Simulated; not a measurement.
The cell of CaSn2O5 is invented: random cell by space group and Wyckoff sites (P-62m, No. 189). Lengths were set from tabulated atomic sizes, so they are only a guess.

Space group P-62m (No. 189). a = 5.154 Å, b = 5.154 Å, c = 5.796 Å, α = 90.00°, β = 90.00°, γ = 120.00°
| atom | site | symmetry | x | y | z |
| --- | --- | --- | --- | --- | --- |
| Ca | 1a | -62m | 0.0000 | 0.0000 | 0.0000 |
| Sn | 2d | -6.. | 0.3333 | 0.6667 | 0.5000 |
| O | 3g | m2m | 0.7242 | 0.0000 | 0.5000 |
| O | 2c | -6.. | 0.3333 | 0.6667 | 0.0000 |

These are results of DFT PBE, scalar-relativistic, plane waves, PAW, not measurements. Cutoff 420 eV, Gaussian smearing, Γ-centred meshes. Cell and atoms relax first on a coarse mesh, the cell is then made exact in the group found at 0.06 to 0.08 Å, and last on a converged mesh; the steps can't lower the symmetry of their start. No spin polarisation.

A guess keeps its type if space group and coordination stay and the shape of the cell changes little (axis ratios within about 15 %, angles within 6°); the volume may change.

Question: Does it keep its structure type, or change into something else?

Answer: It doesn't keep its type. The symmetry stays P-62m (No. 189). The volume per atom shrinks by 14.8 %, from 16.7 to 14.2 Å³. The shortest distance goes from 1.88 Å (Sn–O) to 1.98 Å (Sn–O). The ratio c/a of the conventional cell changes by a factor of 0.61. Counting neighbours within 15 % of an atom's shortest distance, the start has Ca 12, O 2/8, Sn 3 and the end Ca 6, O 2, Sn 5. In detail, at the end Ca has 6 O at 2.58 Å; Sn has 5 O at 1.98–2.07 Å; O on a site of symmetry m2m has 2 Sn at 2.07 Å and 2 Ca at 2.58 Å; 1 more site not described.

```
Ca Sn O
1.0
     5.76015    0.00000    0.00000
    -2.88008    4.98844    0.00000
     0.00000    0.00000    3.95394
Ca Sn O
1 2 5
Cartesian
  0.0000 0.0000 0.0000
  0.0000 3.3256 1.9770
  2.8801 1.6628 1.9770
  4.1074 0.0000 1.9770
  -2.0537 3.5571 1.9770
  0.8264 1.4313 1.9770
  0.0000 3.3256 0.0000
  2.8801 1.6628 0.0000
```

Energies over the elements count from the elements' standard structures at the same level (O₂ as a molecule), with no fitted energy shifts. The references include grey tin.

Question: At what energy does it end?

Answer: −1.753 eV/atom.

The last run used a 6×6×10 mesh (in the run's order of axes) for its 8-atom cell and Gaussian smearing of 0.02 eV. Symmetry constrained the relaxation, so the result can be a saddle point. Another cell of the same search, in Cmcm, lies 190 meV/atom lower, so this cell isn't the stable form at this level.

In counts of neighbours, a slash parts the counts of unlike sites.

Cost: 3 of the runs behind this (PBE cell relaxation; inputs of 8 to 16 atoms) took 44 s to 5.7 min of wall time each, on one thread of Intel Xeon at 2.7 GHz. Launch command: `dft run input.yaml --threads 1 --pin off --max-ram 2560MiB --backend cpu --events-out ev --progress --plain --runs-dir out`. The hosts were shared with other jobs. The program was a development build.
